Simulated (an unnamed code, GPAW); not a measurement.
**Geometry or basis: what sets the conductance of a Na chain with two Fe atoms in line**

How well does a Na chain with two Fe atoms in line conduct once its atoms have relaxed, and how much do cheaper levels lose?

Calculated with GPAW 26.7.0 and the unnamed code; unnamed-code plane waves; relaxation of the junction with the lead ends held; PAW set soft_1, in the first sound run; inputs show where later runs differ.

### Step 1. Set-up

The cell holds 16 atoms: 14 Na and 2 Fe. Its edges and angles: a = 9.000 Å, b = 9.000 Å, c = 50.558 Å, α = 90.0°, β = 90.0°, γ = 90.0°. Regions: left lead, 7 atoms (7 Na); channel, 2 atoms (2 Fe); right lead, 7 atoms (7 Na). Vacuum lies along a and b. The structure is stacked along c, and the current runs across the ab planes.

### Step 2. Relaxing the atoms

Transmission follows bond lengths closely, so the atoms between the held lead ends are relaxed first, from a slightly shaken start that lets symmetry break.

Contents of input.yaml:

```yaml
crystal:
  lattice:
    - [9.0, 0.0, 0.0]
    - [0.0, 9.0, 0.0]
    - [0.0, 0.0, 50.558]
  atoms:
    - { symbol: Na, position: [0.5, 0.5, 0.0326357846] }
    - { symbol: Na, position: [0.5, 0.5, 0.0979073539] }
    - { symbol: Na, position: [0.5, 0.5, 0.1631789232] }
    - { symbol: Na, position: [0.5, 0.5, 0.2284504925] }
    - { symbol: Na, position: [0.5, 0.5, 0.2937220618] }
    - { symbol: Na, position: [0.4980175877, 0.5021026116, 0.3596103608] }
    - { symbol: Na, position: [0.5034364058, 0.506059487, 0.4240366375] }
    - { symbol: Fe, position: [0.501813924, 0.4987792611, 0.4768039587], spin: 3.0 }
    - { symbol: Fe, position: [0.4976538029, 0.5004538745, 0.5218075232], spin: 3.0 }
    - { symbol: Na, position: [0.4993617633, 0.5037341669, 0.5760732931] }
    - { symbol: Na, position: [0.5019078122, 0.5011504081, 0.6409023641] }
    - { symbol: Na, position: [0.5, 0.5, 0.7062779382] }
    - { symbol: Na, position: [0.5, 0.5, 0.7715495075] }
    - { symbol: Na, position: [0.5, 0.5, 0.8368210768] }
    - { symbol: Na, position: [0.5, 0.5, 0.9020926461] }
    - { symbol: Na, position: [0.5, 0.5, 0.9673642154] }
magnetization:
  spin_polarized: true
kpoints:
  mp_grid: { grid: [1, 1, 2] }
hamiltonian:
  xc: pbe
  pseudopotentials: { kind: paw, paw: { folder: soft_1 } }
scf:
  occupations: { method: fermi_dirac, width: 0.1 }
relax:
  f_tol: 0.03
  max_steps: 80
  constraints: [{ sites: [0, 1, 2, 3, 4, 11, 12, 13, 14, 15] }]
```

On the command line:

```
dft run input.yaml --threads 4 --pin off --max-ram 8192MiB --backend cpu --events-out ev --progress --plain --runs-dir out
```

Numbers of over 12 decimals in the logs are rounded to 6 here.

The program printed:

```text
Engine: dft, aarch64-unknown-linux-gnu
Pseudopotentials: kind: paw
Pseudopotential: Na, paw, valence charge 9, recommended cutoff 420 eV (normal), soft_1/Na.paw
Pseudopotential: Fe, paw, valence charge 16, recommended cutoff 420 eV (normal), soft_1/Fe.paw
Functional definition: PBE
  parameter kappa = 0.804
  parameter beta = 0.066725
  exchange = pbe_x(kappa = kappa, mu = beta*pi^2/3)
  correlation = pbe_c(beta = beta)
Crystal: 16 atoms, lattice volume = 4095.198 Å³
Basis set: ecut = 420 eV, 79949 PW (Γ), exchange–correlation on 128×128×720 points (8 copies of the dense FFT grid, shifted against one another)
Bands: 99, of which v1, the nominal top of the filled ones, is band 79 counted from 1 (78 counted from 0)
Symmetry: 1 space group operations
Space group: P1 (ITA 1), of the structure as read, at distance tolerance 1.6e-4 Å
Magnetic group: BNS 1.1 (UNI 1), of the structure as read, at distance tolerance 1.6e-4 Å
k-points: 2
Non-local potential: Na, projectors of the file, l = 0: 3, l = 1: 2, l = 2: 1
Non-local potential: Fe, projectors of the file, l = 0: 3, l = 1: 2, l = 2: 3, l = 3: 1
PAW form: soft (Blöchl's): semilocal exchange-correlation on the pseudo side does not see the compensation charge
PAW one-centre angular grid: Na, 110 points (default); XC on 64 Gauss nodes
PAW one-centre angular grid: Fe, 590 points (default); XC on 64 Gauss nodes
Initial density: superposition of atomic densities (neutral atoms: chi_scale 0, normalization atom)
Starting moments: Σ|m| = 6 μB on 2 of 16 sites
Initial wavefunctions: pseudopotential atomic-orbital guess
Functional: x = pbe(κ = 0.804, μ = 0.219515), c = pbe(β = 0.066725)
SCF iter   1: F=—  HF=-29753.871887 eV  |F-HF|=—  |Δ(HF+E_count)|=         —  Δρ=8.36e-3 (↑8.36e-3 ↓8.17e-3)  dr2=3.80e1  dr2_m=7.20e-2  M=5.683 μB ∫|m|=5.940 μB  β_m=0.30  ethr=3.10e-3  ⟨swp⟩=12.5  Hψ=1815  notcnv=0  defer=1
Mixer restart at iter 1: flushing history
preconditioner: auto → LDOS  [metal: Δε(μ)=0.094 eV  Ē_g=2.905 eV  σ=0.100 eV  W_gap=0.22  n_scr=284 (ndim 8)  ℏωp=3.2 eV  f_vac=0.651  D(μ)=15.59/eV (n_scr^D=40)]
spin=Collinear: LDOS preconditioning applied to the charge; magnetization (m = ρ↑ − ρ↓) channel mixes plain (no charge-response kernel on spin).
SCF iter   2: F=—  HF=-29754.529615 eV  |F-HF|=—  |Δ(HF+E_count)|=   6.58e-1  Δρ=5.64e-3 (↑5.64e-3 ↓3.61e-3)  dr2=1.53e1  dr2_m=1.54e-1  M=6.019 μB ∫|m|=6.274 μB  β_m=0.52  ethr=3.10e-3  ⟨swp⟩=5.2  Hψ=679  notcnv=0
SCF iter   3: F=—  HF=-29755.956399 eV  |F-HF|=—  |Δ(HF+E_count)|=    1.43e0  Δρ=2.10e-3 (↑2.10e-3 ↓1.91e-3)  dr2=1.51e-1  dr2_m=1.30e-1  M=6.710 μB ∫|m|=7.064 μB  β_m=0.61  ethr=3.10e-3  ⟨swp⟩=7.5  Hψ=802  notcnv=0  defer=8
SCF iter   4: F=—  HF=-29756.203373 eV  |F-HF|=—  |Δ(HF+E_count)|=         —  Δρ=2.25e-3 (↑6.55e-4 ↓2.25e-3)  dr2=3.97e-1  dr2_m=3.74e-2  M=6.821 μB ∫|m|=7.316 μB  β_m=0.61  ethr=9.53e-5  ⟨swp⟩=5.2  Hψ=1024  notcnv=0  defer=1
SCF iter   5: F=—  HF=-29756.181020 eV  |F-HF|=—  |Δ(HF+E_count)|=   2.24e-2  Δρ=5.06e-4 (↑1.98e-4 ↓5.06e-4)  dr2=1.94e-2  dr2_m=1.77e-3  M=6.705 μB ∫|m|=7.293 μB  β_m=0.73  ethr=9.53e-5  ⟨swp⟩=2.5  Hψ=759  notcnv=0
SCF iter   6: F=—  HF=-29756.188724 eV  |F-HF|=—  |Δ(HF+E_count)|=   7.70e-3  Δρ=1.41e-4 (↑9.71e-5 ↓1.41e-4)  dr2=4.08e-3  dr2_m=2.68e-4  M=6.690 μB ∫|m|=7.393 μB  β_m=0.82  ethr=1.23e-5  ⟨swp⟩=2.2  Hψ=632  notcnv=0
SCF iter   7: F=—  HF=-29756.191892 eV  |F-HF|=—  |Δ(HF+E_count)|=   3.17e-3  Δρ=1.34e-4 (↑5.67e-5 ↓1.34e-4)  dr2=5.84e-4  dr2_m=1.81e-4  M=6.663 μB ∫|m|=7.481 μB  β_m=0.91  ethr=2.59e-6  ⟨swp⟩=2.2  Hψ=483  notcnv=0
SCF iter   8: F=—  HF=-29756.193134 eV  |F-HF|=—  |Δ(HF+E_count)|=   1.24e-3  Δρ=1.81e-4 (↑3.57e-5 ↓1.81e-4)  dr2=5.06e-4  dr2_m=3.17e-4  M=6.652 μB ∫|m|=7.542 μB  β_m=0.91  ethr=3.70e-7  ⟨swp⟩=2.8  Hψ=758  notcnv=0
SCF iter   9: F=—  HF=-29756.195413 eV  |F-HF|=—  |Δ(HF+E_count)|=   2.28e-3  Δρ=2.44e-4 (↑2.11e-5 ↓2.44e-4)  dr2=5.67e-4  dr2_m=5.93e-4  M=6.633 μB ∫|m|=7.621 μB  β_m=0.72  ethr=3.21e-7  ⟨swp⟩=3.0  Hψ=758  notcnv=0
SCF iter  10: F=-29756.200270 eV  HF=-29756.199677 eV  |F-HF|=5.93e-4  |Δ(HF+E_count)|=   4.26e-3  Δρ=2.76e-4 (↑5.12e-5 ↓2.76e-4)  dr2=1.26e-3  dr2_m=7.35e-4  M=6.610 μB ∫|m|=7.714 μB  β_m=0.46  ethr=3.21e-7  ⟨swp⟩=3.0  Hψ=789  notcnv=0
SCF iter  11: F=-29756.202380 eV  HF=-29756.203406 eV  |F-HF|=1.03e-3  |Δ(HF+E_count)|=   3.73e-3  Δρ=1.92e-4 (↑3.06e-5 ↓1.92e-4)  dr2=2.33e-3  dr2_m=3.73e-4  M=6.581 μB ∫|m|=7.816 μB  β_m=0.95  ethr=3.21e-7  ⟨swp⟩=3.0  Hψ=769  notcnv=0
SCF iter  12: F=-29756.200779 eV  HF=-29756.199834 eV  |F-HF|=9.45e-4  |Δ(HF+E_count)|=   3.57e-3  Δρ=2.65e-4 (↑3.80e-5 ↓2.65e-4)  dr2=7.74e-4  dr2_m=6.46e-4  M=6.617 μB ∫|m|=7.721 μB  β_m=0.27  ethr=3.21e-7  ⟨swp⟩=3.0  Hψ=801  notcnv=0  recentre
SCF iter  13: F=-29756.204323 eV  HF=-29756.204502 eV  |F-HF|=1.78e-4  |Δ(HF+E_count)|=   4.67e-3  Δρ=1.46e-4 (↑2.16e-5 ↓1.46e-4)  dr2=9.03e-4  dr2_m=1.95e-4  M=6.562 μB ∫|m|=7.939 μB  β_m=0.59  ethr=3.21e-7  ⟨swp⟩=3.5  Hψ=926  notcnv=0
SCF iter  14: F=-29756.204735 eV  HF=-29756.204522 eV  |F-HF|=2.13e-4  |Δ(HF+E_count)|=   2.06e-5  Δρ=8.84e-5 (↑1.71e-5 ↓8.84e-5)  dr2=6.63e-5  dr2_m=7.90e-5  M=6.582 μB ∫|m|=7.890 μB  β_m=0.64  ethr=3.21e-7  ⟨swp⟩=2.8  Hψ=741  notcnv=0
SCF iter  15: F=-29756.204746 eV  HF=-29756.203607 eV  |F-HF|=1.14e-3  |Δ(HF+E_count)|=   9.15e-4  Δρ=2.84e-4 (↑1.29e-5 ↓2.84e-4)  dr2=6.28e-4  dr2_m=7.68e-4  M=6.541 μB ∫|m|=8.092 μB  β_m=0.82  ethr=4.20e-8  ⟨swp⟩=4.8  Hψ=1233  notcnv=0  recentre
SCF iter  16: F=-29756.205078 eV  HF=-29756.204405 eV  |F-HF|=6.73e-4  |Δ(HF+E_count)|=   7.98e-4  Δρ=2.15e-4 (↑1.21e-5 ↓2.15e-4)  dr2=3.51e-4  dr2_m=4.37e-4  M=6.543 μB ∫|m|=8.093 μB  β_m=0.91  ethr=4.20e-8  ⟨swp⟩=2.0  Hψ=717  notcnv=0
SCF iter  17: F=-29756.205551 eV  HF=-29756.205245 eV  |F-HF|=3.06e-4  |Δ(HF+E_count)|=   8.40e-4  Δρ=1.41e-4 (↑1.10e-5 ↓1.41e-4)  dr2=1.49e-4  dr2_m=1.89e-4  M=6.535 μB ∫|m|=8.176 μB  β_m=0.95  ethr=4.20e-8  ⟨swp⟩=3.5  Hψ=775  notcnv=0
SCF iter  18: F=-29756.205956 eV  HF=-29756.205941 eV  |F-HF|=1.53e-5  |Δ(HF+E_count)|=   6.95e-4  Δρ=1.03e-5 (↑1.03e-5 ↓9.45e-6)  dr2=4.42e-6  dr2_m=2.34e-6  M=6.529 μB ∫|m|=8.262 μB  β_m=0.96  ethr=4.20e-8  ⟨swp⟩=3.5  Hψ=795  notcnv=0
SCF iter  19: F=-29756.206075 eV  HF=-29756.206079 eV  |F-HF|=4.51e-6  |Δ(HF+E_count)|=   1.39e-4  Δρ=1.56e-5 (↑6.58e-6 ↓1.56e-5)  dr2=1.50e-5  dr2_m=2.65e-6  M=6.518 μB ∫|m|=8.351 μB  β_m=0.98  ethr=2.80e-9  ⟨swp⟩=2.2  Hψ=1300  notcnv=0
[...]
relax step  34: F+E_penalty+E_count = -29756.75877456 eV  Δ(F+E_penalty+E_count) = -1.753e-2 eV  max|allowed force component| = 8.155e-2 eV/Å  Δτ_max = 0.1942 Å  (10 SCF iters, dr2 threshold 4.88e-6 eV, accepted)
relax step  35: F+E_penalty+E_count = -29756.76574071 eV  Δ(F+E_penalty+E_count) = -6.966e-3 eV  max|allowed force component| = 3.887e-2 eV/Å  Δτ_max = 0.1911 Å  (9 SCF iters, dr2 threshold 5.58e-6 eV, accepted)
SCF iter   1: F=—  HF=-29756.735475 eV  |F-HF|=—  |Δ(HF+E_count)|=         —  Δρ=1.72e-3 (↑6.39e-4 ↓1.72e-3)  dr2=1.61e-1  dr2_m=3.32e-2  M=6.091 μB ∫|m|=8.394 μB  β_m=0.30  ethr=6.70e-4  ⟨swp⟩=6.5  Hψ=1189  notcnv=0
preconditioner: auto → LDOS  [metal: Δε(μ)=0.107 eV  Ē_g=2.703 eV  σ=0.100 eV  W_gap=0.26  n_scr=284 (ndim 8)  ℏωp=3.2 eV  f_vac=0.674  D(μ)=9.68/eV (n_scr^D=10)]
spin=Collinear: LDOS preconditioning applied to the charge; magnetization (m = ρ↑ − ρ↓) channel mixes plain (no charge-response kernel on spin).
SCF iter   2: F=—  HF=-29756.746084 eV  |F-HF|=—  |Δ(HF+E_count)|=   1.06e-2  Δρ=1.13e-3 (↑3.82e-4 ↓1.13e-3)  dr2=5.00e-2  dr2_m=1.61e-2  M=6.086 μB ∫|m|=8.383 μB  β_m=0.47  ethr=1.02e-4  ⟨swp⟩=2.0  Hψ=562  notcnv=0
SCF iter   3: F=—  HF=-29756.768304 eV  |F-HF|=—  |Δ(HF+E_count)|=   2.22e-2  Δρ=3.48e-4 (↑1.81e-4 ↓3.48e-4)  dr2=5.21e-3  dr2_m=2.03e-3  M=6.088 μB ∫|m|=8.374 μB  β_m=0.56  ethr=3.17e-5  ⟨swp⟩=2.0  Hψ=758  notcnv=0
SCF iter   4: F=—  HF=-29756.773040 eV  |F-HF|=—  |Δ(HF+E_count)|=   4.74e-3  Δρ=8.52e-5 (↑7.01e-5 ↓8.52e-5)  dr2=6.42e-4  dr2_m=9.88e-5  M=6.088 μB ∫|m|=8.362 μB  β_m=0.57  ethr=3.30e-6  ⟨swp⟩=2.2  Hψ=750  notcnv=0
SCF iter   5: F=—  HF=-29756.773484 eV  |F-HF|=—  |Δ(HF+E_count)|=   4.44e-4  Δρ=4.07e-5 (↑3.12e-5 ↓4.07e-5)  dr2=1.18e-4  dr2_m=2.46e-5  M=6.085 μB ∫|m|=8.349 μB  β_m=0.61  ethr=4.06e-7  ⟨swp⟩=2.2  Hψ=733  notcnv=0
SCF iter   6: F=—  HF=-29756.773646 eV  |F-HF|=—  |Δ(HF+E_count)|=   1.62e-4  Δρ=2.18e-5 (↑1.56e-5 ↓2.18e-5)  dr2=2.02e-5  dr2_m=9.34e-6  M=6.086 μB ∫|m|=8.339 μB  β_m=0.80  ethr=7.45e-8  ⟨swp⟩=3.0  Hψ=712  notcnv=0
SCF iter   7: F=—  HF=-29756.773767 eV  |F-HF|=—  |Δ(HF+E_count)|=   1.21e-4  Δρ=9.09e-6 (↑7.46e-6 ↓9.09e-6)  dr2=4.76e-6  dr2_m=1.77e-6  M=6.085 μB ∫|m|=8.320 μB  β_m=0.82  ethr=1.28e-8  ⟨swp⟩=3.0  Hψ=809  notcnv=0
SCF iter   8: F=—  HF=-29756.773791 eV  |F-HF|=—  |Δ(HF+E_count)|=   2.35e-5  Δρ=6.43e-6 (↑5.13e-6 ↓6.43e-6)  dr2=2.52e-6  dr2_m=9.45e-7  M=6.086 μB ∫|m|=8.306 μB  β_m=0.91  ethr=3.01e-9  ⟨swp⟩=3.0  Hψ=811  notcnv=0
SCF iter   9: F=—  HF=-29756.773808 eV  |F-HF|=—  |Δ(HF+E_count)|=   1.79e-5  Δρ=5.68e-6 (↑4.43e-6 ↓5.68e-6)  dr2=1.61e-6  dr2_m=7.07e-7  M=6.086 μB ∫|m|=8.292 μB  β_m=0.96  ethr=1.60e-9  ⟨swp⟩=3.0  Hψ=770  notcnv=0
SCF iter  10: F=—  HF=-29756.773824 eV  |F-HF|=—  |Δ(HF+E_count)|=   1.54e-5  Δρ=5.24e-6 (↑4.16e-6 ↓5.24e-6)  dr2=1.44e-6  dr2_m=5.41e-7  M=6.087 μB ∫|m|=8.277 μB  β_m=0.98  ethr=1.02e-9  ⟨swp⟩=3.0  Hψ=776  notcnv=0
SCF iter  11: F=—  HF=-29756.773852 eV  |F-HF|=—  |Δ(HF+E_count)|=   2.76e-5  Δρ=4.61e-6 (↑3.47e-6 ↓4.61e-6)  dr2=1.47e-6  dr2_m=3.04e-7  M=6.088 μB ∫|m|=8.242 μB  β_m=0.96  ethr=9.10e-10  ⟨swp⟩=4.0  Hψ=829  notcnv=0
SCF iter  12: F=—  HF=-29756.773870 eV  |F-HF|=—  |Δ(HF+E_count)|=   1.90e-5  Δρ=2.79e-6 (↑2.03e-6 ↓2.79e-6)  dr2=6.46e-7  dr2_m=1.20e-7  M=6.089 μB ∫|m|=8.204 μB  β_m=0.92  ethr=9.10e-10  ⟨swp⟩=4.0  Hψ=838  notcnv=0
SCF iter  13: F=—  HF=-29756.773877 eV  |F-HF|=—  |Δ(HF+E_count)|=   6.83e-6  Δρ=2.06e-6 (↑1.15e-6 ↓2.06e-6)  dr2=2.98e-7  dr2_m=4.75e-8  M=6.089 μB ∫|m|=8.173 μB  β_m=0.96  ethr=4.09e-10  ⟨swp⟩=4.0  Hψ=866  notcnv=0
SCF iter  14: F=—  HF=-29756.773878 eV  |F-HF|=—  |Δ(HF+E_count)|=   1.00e-6  Δρ=1.09e-6 (↑7.21e-7 ↓1.09e-6)  dr2=7.01e-8  dr2_m=1.68e-8  M=6.089 μB ∫|m|=8.159 μB  β_m=0.98  ethr=1.89e-10  ⟨swp⟩=4.0  Hψ=823  notcnv=0
SCF iter  15: F=-29756.773878 eV  HF=-29756.773878 eV  |F-HF|=7.43e-8  |Δ(HF+E_count)|=   3.01e-8  Δρ=6.57e-7 (↑5.20e-7 ↓6.57e-7)  dr2=1.57e-8  dr2_m=1.08e-8  M=6.089 μB ∫|m|=8.151 μB  ethr=4.43e-11  ⟨swp⟩=3.0  Hψ=1571  notcnv=0
SCF 36 converged in 15 iterations: F = -29756.773878 eV  dr2 = 1.57e-8
relax step  36: F+E_penalty+E_count = -29756.77387837 eV  Δ(F+E_penalty+E_count) = -8.138e-3 eV  max|allowed force component| = 2.786e-2 eV/Å  Δτ_max = 0.2000 Å  (15 SCF iters, accepted)
SCF converged after 15 iterations
Magnetization: 6.0892 μB (82.0446 up, 75.9554 down)
Absolute magnetization: 8.1577 μB (∫|ρ↑−ρ↓|, with the PAW one-centre terms)
Spin contamination: 0.7719 ħ² per cell (⟨S²⟩ above its minimum at these occupations)
Per-site moments (μB) at R_I (Å): [(0.00240293, 1.361250), (-0.00156674, 1.361250), (0.00468693, 1.361250), (-0.00271496, 1.361250), (0.00695386, 1.361250), (-0.017926, 1.301309), (-0.038416, 1.149652), (2.674007, 0.860220), (2.759756, 0.860220), (-0.013511, 1.333735), (0.00334867, 1.513604), (-0.00888788, 1.361250), (0.00190802, 1.361250), (-0.00203095, 1.361250), (0.00180908, 1.361250), (-0.00122846, 1.361250)]
Free energy (F): -29756.773878 eV
Harris-Foulkes:  -29756.773878 eV  (|F-HF|=7.43e-8)
Internal energy: -29756.420313 eV  (E = F + TS)
E sigma→0 (E₀):  -29756.597095 eV
Entropy (-TS):   -0.353566 eV (-22.098 meV/atom)
Fermi energy:    -2.209799 eV
--- Per-component energies (eV) ---
  E_band       = -5009.048051
  E_kinetic    = 2232.260923
  E_local      = -48919.727786  (includes V_loc(G=0)·N_el)
  E_nonlocal   = 4491.511830
  E_hartree    = 20082.064922
  E_xc         = -709.797891
  E_vxc        = -910.569977  (∫ρ·V_xc dr)
  E_paw        = -6888.477541  (= ΣΔE_a)
  E_vpaw       = -2066.655139  (= ΣTr[D̂ρ^β])
  E_aug_tail   = -0.001785  (compensation charges beyond the density's cutoff)
  E_ewald      = -44.252984
  E_smearing   = -0.353566  (= −TS)
  E_closure    = -0.000000  (closes the sum)
  Σ components = -29756.773878   (vs F -29756.773878, Δ=0.00e0)
--- Forces (eV/Å), atoms counted from 1 ---
  atom   1  Na    -0.00000073    -0.00000039    -0.01006421
  atom   2  Na     0.00000138     0.00000069     0.01546320
  atom   3  Na     0.00007482     0.00004123    -0.02966167
  atom   4  Na    -0.00077811    -0.00041347     0.06225641
  atom   5  Na    -0.00179228    -0.00103995     0.13230868
  atom   6  Na     0.00280748     0.00191925     0.00299566
  atom   7  Na     0.01335546     0.00706349     0.02609682
  atom   8  Fe    -0.02445079    -0.01273687    -0.02786016
  atom   9  Fe     0.01257278     0.00605692     0.02303253
  atom  10  Na    -0.00166347    -0.00118544    -0.01578258
  atom  11  Na    -0.00008240    -0.00046368     0.01324384
  atom  12  Na    -0.00005135     0.00071878    -0.16501572
  atom  13  Na     0.00000871     0.00005022    -0.04665179
  atom  14  Na    -0.00000007    -0.00001121     0.02345600
  atom  15  Na    -0.00000003     0.00000042    -0.01333554
  atom  16  Na     0.00000014     0.00000009     0.00949825
  max |Σ_I F_I| component: 2.03e-5 eV/Å
--- Relaxed structure (36 steps of the walk, 36 accepted, 0 SCFs on fresh bases) ---
  F+E_penalty+E_count = -29756.77387837 eV   max|allowed force component| = 2.786e-2 eV/Å
  atoms:
    - { symbol: Na, position: [0.5, 0.5, 0.0326357846] }
    - { symbol: Na, position: [0.5, 0.5, 0.0979073539] }
    - { symbol: Na, position: [0.5, 0.5, 0.1631789232] }
    - { symbol: Na, position: [0.5, 0.5, 0.228450] }
    - { symbol: Na, position: [0.5, 0.5, 0.2937220618] }
    - { symbol: Na, position: [0.473403, 0.484944, 0.385250] }
    - { symbol: Na, position: [0.691165, 0.597537, 0.444668] }
    - { symbol: Fe, position: [0.416377, 0.455160, 0.446587] }
    - { symbol: Fe, position: [0.466208, 0.486000, 0.486493] }
    - { symbol: Na, position: [0.496115, 0.501152, 0.550166] }
    - { symbol: Na, position: [0.499945, 0.502584, 0.622740] }
    - { symbol: Na, position: [0.5, 0.5, 0.706278] }
    - { symbol: Na, position: [0.5, 0.5, 0.7715495075] }
    - { symbol: Na, position: [0.5, 0.5, 0.8368210768] }
    - { symbol: Na, position: [0.5, 0.5, 0.9020926461] }
    - { symbol: Na, position: [0.5, 0.5, 0.9673642154] }
```

Wall time 28 min (4 threads of Arm Neoverse V1, shared host); peak memory 6.5 GiB.

Step by step (22 of 36):

```csv
step,energy less that of the first step (eV),largest force component (eV/Å)
1,0.0000,2.1429
3,-0.3116,0.4379
4,-0.3215,0.2394
6,-0.3493,0.1166
8,-0.3814,0.0973
9,-0.3900,0.0330
11,-0.3972,0.1011
13,-0.4028,0.1660
14,-0.4052,0.1757
16,-0.4090,0.0771
18,-0.4101,0.0202
19,-0.4108,0.0634
21,-0.4127,0.1260
23,-0.4161,0.0664
24,-0.4183,0.0877
26,-0.4232,0.0761
28,-0.4364,0.0483
29,-0.4427,0.0256
31,-0.4663,0.0518
33,-0.5351,0.0762
34,-0.5526,0.0815
36,-0.5677,0.0279
```

The atoms that moved most (Å):

```csv
atom,dx,dy,dz,length
Na7,1.690,0.823,1.043,2.150
Fe9,-0.283,-0.130,-1.785,1.812
Fe8,-0.769,-0.393,-1.528,1.755
Na6,-0.222,-0.154,1.296,1.324
Na10,-0.029,-0.023,-1.310,1.310
Na11,-0.018,0.013,-0.918,0.919
```

The relaxed structure:

```cif
data_structure
_symmetry_space_group_name_H-M 'P 1'
_symmetry_Int_Tables_number 1
_cell_length_a 9.0000
_cell_length_b 9.0000
_cell_length_c 50.5580
_cell_angle_alpha 90.000
_cell_angle_beta 90.000
_cell_angle_gamma 90.000
_cell_volume 4095.20
loop_
_atom_site_label
_atom_site_type_symbol
_atom_site_fract_x
_atom_site_fract_y
_atom_site_fract_z
_atom_site_occupancy
Na1 Na 0.50000 0.50000 0.03264 1
Na2 Na 0.50000 0.50000 0.09791 1
Na3 Na 0.50000 0.50000 0.16318 1
Na4 Na 0.50000 0.50000 0.22845 1
Na5 Na 0.50000 0.50000 0.29372 1
Na6 Na 0.47340 0.48494 0.38525 1
Na7 Na 0.69116 0.59754 0.44467 1
Fe8 Fe 0.41638 0.45516 0.44659 1
Fe9 Fe 0.46621 0.48600 0.48649 1
Na10 Na 0.49611 0.50115 0.55017 1
Na11 Na 0.49995 0.50258 0.62274 1
Na12 Na 0.50000 0.50000 0.70628 1
Na13 Na 0.50000 0.50000 0.77155 1
Na14 Na 0.50000 0.50000 0.83682 1
Na15 Na 0.50000 0.50000 0.90209 1
Na16 Na 0.50000 0.50000 0.96736 1
```

Numbers from this step:

| Item | Value |
| --- | --- |
| free energy | -29756.7739 eV |
| smearing term TS | 0.3536 eV |
| magnetization | 6.089 μB |
| absolute magnetization | 8.158 μB |
| symmetry operations | 1 |

Site moment by atom:

```csv
atom,site moment (μB)
Na1,0.00
Na2,0.00
Na3,0.00
Na4,0.00
Na5,0.01
Na6,-0.02
Na7,-0.04
Fe8,2.67
Fe9,2.76
Na10,-0.01
Na11,0.00
Na12,-0.01
Na13,0.00
Na14,0.00
Na15,0.00
Na16,0.00
```

The relaxation lowered the energy of the cell by 0.568 eV.

[end of part 1 of 4]

[Logs are printed without paths, hosts, clocks, repeated set-up lines and the standing remarks that a program may print on its own settings, such as how far it seeks lower states.]

[Hosts, paths, dates, database ids (printed as entryN), source tags and the programs' standing remarks are cut or masked in the printed files.]
